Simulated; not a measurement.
B4SbAs3 as one 8-atom ordering (P-4m2) on the zincblende lattice, relaxed with r2SCAN. The symmetry is P-4m2 (No. 115, tetragonal); conventional cell a = 3.465 Å, c = 9.820 Å, 14.74 Å³ an atom. Around As lie 4 B at 2.09–2.10 Å; around B lie 4 As at 2.10 Å; around As lie 4 B at 2.10 Å; around B lie 2 As at 2.09 Å and 2 Sb at 2.22 Å; around Sb lie 4 B at 2.22 Å.

```cif
data_structure
_symmetry_space_group_name_H-M 'P-4m2'
_symmetry_Int_Tables_number 115
_cell_length_a 3.4655
_cell_length_b 3.4655
_cell_length_c 9.8201
_cell_angle_alpha 90.000
_cell_angle_beta 90.000
_cell_angle_gamma 90.000
_cell_volume 117.93
loop_
_atom_site_label
_atom_site_type_symbol
_atom_site_symmetry_multiplicity
_atom_site_Wyckoff_symbol
_atom_site_fract_x
_atom_site_fract_y
_atom_site_fract_z
_atom_site_occupancy
As1 As 2 e 0.00000 0.00000 0.24082 1
B1 B 2 g 0.00000 0.50000 0.12029 1
As2 As 1 b 0.50000 0.50000 0.00000 1
B2 B 2 g 0.00000 0.50000 0.64059 1
Sb1 Sb 1 c 0.50000 0.50000 0.50000 1
```

3 runs of the program on this cell differ in the functional (and in the settings that go with it). Levels are in eV from each run's valence top; v1 is the last filled band, c1 the first empty one.

Run A, mean stress -1.1 GPa (compression positive):

| point | v5 | v3 | v1 | c1 | c2 | c3 |
| --- | --- | --- | --- | --- | --- | --- |
| Γ | -2.62 | -0.12 | 0.00 | 1.61 | 1.71 | 2.20 |
| X | -2.51 | -2.10 | -1.01 | 2.72 | 3.12 | 3.67 |
| M | -5.52 | -4.43 | -4.14 | 1.71 | 1.71 | 1.97 |
| Z | -1.63 | -1.60 | -0.85 | 1.51 | 1.53 | 2.70 |

Run B, mean stress 0.0 GPa (compression positive):

| point | v5 | v3 | v1 | c1 | c2 | c3 |
| --- | --- | --- | --- | --- | --- | --- |
| Γ | -2.55 | -0.15 | 0.00 | 1.12 | 1.21 | 1.70 |
| X | -2.45 | -2.07 | -0.98 | 2.13 | 2.52 | 3.08 |
| M | -5.31 | -4.30 | -4.01 | 1.26 | 1.26 | 1.54 |
| Z | -1.62 | -1.61 | -0.85 | 1.03 | 1.04 | 2.17 |

Run C, mean stress +1.9 GPa (compression positive):

| point | v5 | v3 | v1 | c1 | c2 | c3 |
| --- | --- | --- | --- | --- | --- | --- |
| Γ | -2.40 | -0.14 | 0.00 | 0.98 | 1.03 | 1.53 |
| X | -2.29 | -1.94 | -0.91 | 1.91 | 2.28 | 2.83 |
| M | -5.06 | -4.05 | -3.78 | 1.12 | 1.12 | 1.32 |
| Z | -1.52 | -1.51 | -0.80 | 0.87 | 0.90 | 1.96 |

**Question.** Match the runs to PBE, r2SCAN, HSE06.

**Answer.** A is HSE06, B is r2SCAN, C is PBE. In order of the gap: PBE 0.87, r2SCAN 1.03, HSE06 1.51 eV.

Note: simulated data, non-magnetic, for a generated structure that need not be the stable one.

Spin-orbit coupling is left out, which matters wherever the heavy atoms make up the band edges.

The stress of a hybrid is loosely converged in these runs.

The meshes of the hybrids are coarse, so their gaps aren't converged to the digits shown.

Wall time of the runs with 8 atoms in the input: PBE band structure, 3.9 s; r2SCAN single point, 4.8 s; r2SCAN relaxation, 10 s; PBE relaxation, 12 s; HSE06 single point, 32 s. They ran on 4 threads of AMD EPYC 9R45 (Zen 5). Launch command: `dft run input.yaml --threads 4 --pin off --max-ram 6451MiB --backend cpu --events-out ev --progress --plain --runs-dir out`. This isn't a like-for-like benchmark. The hosts were shared, and the program was a development build.
